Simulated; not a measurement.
The calculation used DFT PBE, scalar-relativistic, plane waves, PAW. All cells share a 420 eV cutoff and Γ-centred k meshes spaced about 0.3 Å⁻¹ or finer (0.25 for metals, 2π included). No spin polarisation.

A search over trial structures of Mg₂CdS₃ gave this relaxed cell.

Space group Cmc2_1 (No. 36). a = 12.279 Å, b = 7.089 Å, c = 6.622 Å, α = 90.00°, β = 90.00°, γ = 90.00°
| atom | site | symmetry | x | y | z |
| --- | --- | --- | --- | --- | --- |
| Mg | 8b | 1 | 0.3319 | 0.1659 | 0.5014 |
| Cd | 4a | m.. | 0.5000 | 0.6704 | 0.5020 |
| S | 4a | m.. | 0.5000 | 0.6759 | 0.1135 |
| S | 8b | 1 | 0.3281 | 0.1609 | 0.1283 |

Q: Is it a true minimum?

A: As far as tested, yes. The phonons at Γ show no imaginary mode. After random moves of the atoms it relaxes back. Other q points weren't tested. The optical modes at Γ run from 58 to 333 cm⁻¹ without the long-range field that lifts LO modes in polar insulators. Around Mg lie 4 S at 2.46–2.47 Å; around Cd lie 4 S at 2.56–2.57 Å; S on a site of symmetry m is surrounded by 2 Mg at 2.46 Å and 2 Cd at 2.56–2.57 Å; S on a site of symmetry 1 has 3 Mg at 2.46–2.47 Å and 1 Cd at 2.57 Å.

Wall-clock times, where recorded: PBE cell relaxation (12 atoms), 70 s on one thread; PBE phonon run, 9.5 min on 3 threads. They ran on Intel Xeon 6975P-C (Granite Rapids). The times give a sense of scale, and aren't a controlled comparison. The hosts were shared with other jobs. The program was a development build.
